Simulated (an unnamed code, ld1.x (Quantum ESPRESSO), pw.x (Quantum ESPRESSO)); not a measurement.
From atom to crystal: TM potential for osmium (Os)

ld1.x (Quantum ESPRESSO) 7.5 input, shortened:

```
&input
   title='Os', zed=76., rel=1, dft='PBESOL', iswitch=3,
   config='[Xe] 4f14 5d6 6s0 6p0'
 /
 &inputp
   pseudotype=2, tm=.true., lloc=0,
   nlcc=.true., rcore=1.92
 /
3
6P  2  1   0.00   0.00  3.00  3.00  0.0
5D  3  2   6.00   0.00  1.65  1.65  0.0
6S  1  0   0.00   0.00  2.05  2.05  0.0
 &test
   configts(1)='5d6 6s0 6p0'
 /
```

Atomic tests: cutoffs needed: 35 Ry and 55 Ry (the cutoffs (Ry, on a coarse ladder) from which the occupation-weighted sum of valence levels, in a spherical-Bessel basis at the reference potential, stays within 10 and 1 mRy of its value at 400 Ry); ghost test: no extra level below or beside the all-electron valence levels (p, d, s, f tested) (spherical-Bessel basis up to 400 Ry, 20 bohr box); largest excitation error: -124 meV (all-electron minus pseudo) for 5d5 6s0 6p0, out of 7 test configurations.

Crystal test: fcc Os in pw.x 7.5, no spin, 15³ k-points, Fermi–Dirac smearing 0.01 Ry, cutoffs 70/280 Ry. The reference is all-electron LAPW (unnamed code) with the same functional, mesh and smearing; V0 and B0 come from Birch–Murnaghan fits to the pressures at five volumes. Errors are pseudo minus all-electron; Δ is the rms difference of the E(V) curves that follow from these fits, minima aligned, over ±6 % about the mean V0. Mesh and smearing are coarse, so the numbers serve the comparison and aren't converged zero-temperature values; the lattice is a test structure that the element need not adopt.

All-electron: a0 = 3.821 Å (V0 = 13.94 Å³/atom), B0 = 421.5 GPa.

Problem. How far does the potential miss the all-electron equation of state?

Solution. mean pressure error (GPa): +11.48; a0 (Å): 3.854; a0 error (%): +0.86; B0 error (%): -1.3; Δ (meV/atom): 33.4. The largest radius (3.00 bohr) exceeds half the bond length (2.55 bohr), so the spheres overlap, which is one possible source of error among others. This is a poor potential for the solid.

```tsv
V (Å³/atom)	P all-electron (GPa)	P pseudo (GPa)
13.250	24.33	38.42
13.598	11.25	23.88
13.947	-0.08	11.25
14.296	-9.89	0.30
14.644	-18.38	-9.19
```

Problem. At the middle volume, how do free energy and pressure move when the wave cutoff is lowered (ecutrho kept at four times it)?

Solution.

```tsv
cutoff (Ry)	shift of F (meV/atom)	shift of P (GPa)
32	+198.7	-16.48
42	+19.8	-0.08
56	+9.6	-0.42
```

The run at the middle volume (120 k-points, 9 iterations) took about 17 s on one core of a shared host (Neoverse-V1, 32 threads, 247 GiB, load 12).
